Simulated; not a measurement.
A relaxed cell of Pd3PtSe8 is given with its symmetry left out. The cell was found from a structure generator's guess, not taken from experiment.

Computed with DFT PBE, scalar-relativistic, plane waves, PAW. Cutoff 420 eV, Γ-centred mesh, Gaussian smearing, no spin polarisation.

```
CELL_PARAMETERS angstrom
5.76538 0.00000 0.00000
-0.00170 5.92405 0.00000
-0.05639 -0.05656 8.95909
ATOMIC_POSITIONS crystal
Pd 0.00000 0.00000 0.00000
Pd 0.50000 0.50000 0.00000
Pd 0.00000 0.50000 0.50000
Pt 0.50000 0.00000 0.50000
Se 0.11277 0.11917 0.41758
Se 0.38815 0.87954 0.91746
Se 0.61154 0.37914 0.58312
Se 0.88967 0.62055 0.08258
Se 0.88723 0.88083 0.58242
Se 0.61185 0.12046 0.08254
Se 0.38846 0.62086 0.41688
Se 0.11033 0.37945 0.91742
```

The zero of energy is the elements' standard structures at the same level; no fitted shifts are applied.

(1) What space group does it have?

(2) What is its formation energy per atom?

(3) Is it a metal?

Results:

(1) P-1 (No. 2). Conventional cell: a = 5.765 Å, b = 5.924 Å, c = 8.959 Å, α = 90.4°, β = 90.4°, γ = 90.0°. Pd on its first site is surrounded by 4 Se at 2.46–2.47 Å; Pd on its second site has 4 Se at 2.46 Å; Pt has 4 Se at 2.45 Å; Se on its first site is surrounded by 1 Se at 2.43 Å, 1 Pt at 2.45 Å and 1 Pd at 2.46 Å; 4 more sites not described.

(2) −0.291 eV/atom. Whether it is stable depends on the other phases of the system, which aren't compared here.

(3) No, the gap on the 6×6×4 mesh is 0.78 eV.

The last run used a 6×6×4 mesh (in the run's order of axes) for its 12-atom cell and Gaussian smearing of 0.02 eV. Weakly bound directions are ill-defined at this level, which has no dispersion term. Spin–orbit coupling, which can matter for Pt, is left out. Kohn–Sham gaps at this level usually fall short of measured ones. The reference form of Se is held partly by dispersion forces, which this level lacks. A later test with randomly moved atoms ended 9 meV/atom lower on a coarse mesh, in P1 at a loose tolerance, which is no clear verdict on its stability.

Wall-clock times with 12 atoms in the input, where recorded: PBE single point, 20 s; PBE cell relaxation (2 runs), 2.5 to 8.6 min each. They ran on 4 threads of AMD EPYC (Zen 3). Launch command: `dft run input.yaml --threads 4 --pin off --max-ram 8192MiB --backend cpu --events-out ev --progress --plain --runs-dir out`. The times give a sense of scale, and aren't a controlled comparison. The hosts were shared, and the program was a development build.
